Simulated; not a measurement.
Theory: DFT PBE, scalar-relativistic, plane waves, PAW. Settings: cutoff 420 eV, Γ-centred meshes spaced at most about 0.3 Å⁻¹, and about 0.25 Å⁻¹ or finer for metals (2π included), Gaussian smearing. No spin polarisation.

Each guess is relaxed in cell and atoms at zero pressure, on a coarse mesh first where it starts far from rest and then on a converged one. The steps can't lower the symmetry of the start, but it can rise. Energies are static (0 K, no zero-point motion).

Two unrelaxed guesses for Ti3C2:

Guess 1.

```
Ti C
1.0
     4.64304    0.00000    0.00000
    -2.32152    4.02099    0.00000
     0.00000    0.00000    4.08413
Ti C
3 2
Direct
  0.80489 0.19511 0.50000
  0.80489 0.60979 0.50000
  0.39021 0.19511 0.50000
  0.33333 0.66667 0.00000
  0.33333 0.66667 0.50000
```

Guess 2.

```
Ti C
1.0
     3.92770    0.00000    0.00000
    -1.96385    3.40149    0.00000
     0.00000    0.00000    4.82308
Ti C
3 2
Direct
  0.00000 0.00000 0.74540
  0.00000 0.00000 0.25460
  0.66667 0.33333 0.00000
  0.66667 0.33333 0.50000
  0.33333 0.66667 0.00000
```

Question: Which guess leads to the lower structure, and by how much?

Answer: Guess 2 ends lower, by 0.73 eV/atom. Guess 1: P-6m2 at 15.2 Å³/atom → P6/mmm at 12.7 Å³/atom; Guess 2: P-6m2 at 12.9 Å³/atom → P-6m2 at 12.3 Å³/atom. Counting C atoms around Ti (those within 1.25 times the shortest such distance or 1.15 times the sum of covalent radii; a plus sign parts nearer from farther groups; a slash parts the counts of unlike sites), the end of guess 1 has Ti 2+4 and the end of guess 2 has Ti 3/3+3. The end of guess 1 holds C–C chains (shortest 1.36 Å); in the end of guess 2 the shortest C–C distance is 3.47 Å. End of guess 1. Conventional cell: a = 5.193 Å, c = 2.720 Å. Ti is surrounded by 6 Ti at 2.60–2.72 Å, 2 C at 2.60 Å and 4 C at 2.93 Å; around C on its first site lie 2 C at 1.36 Å, 2 C at 2.72 Å and 12 Ti at 2.93 Å; C on its second site is surrounded by 2 C at 1.36 Å and 6 Ti at 2.60 Å. End of guess 2. Conventional cell: a = 3.470 Å, c = 5.913 Å. Ti on a site of symmetry 3m has 3 C at 2.32 Å, 1 Ti at 2.36 Å, 3 C at 2.68 Å and 3 Ti at 2.68 Å; Ti on a site of symmetry -6m2 has 3 C at 2.00 Å and 6 Ti at 2.68 Å; C on its first site has 6 Ti at 2.32 Å; 1 more site not described.

Ends held by symmetry can be saddle points. Neither end is the lowest form computed: that has space group P-3m1 (No. 164) and lies 0.92 eV/atom below the better end. Even the lowest of the cells shown lies +0.18 eV/atom against the elements. Some candidate types were left out of the draw beforehand, so a known form may be missing.
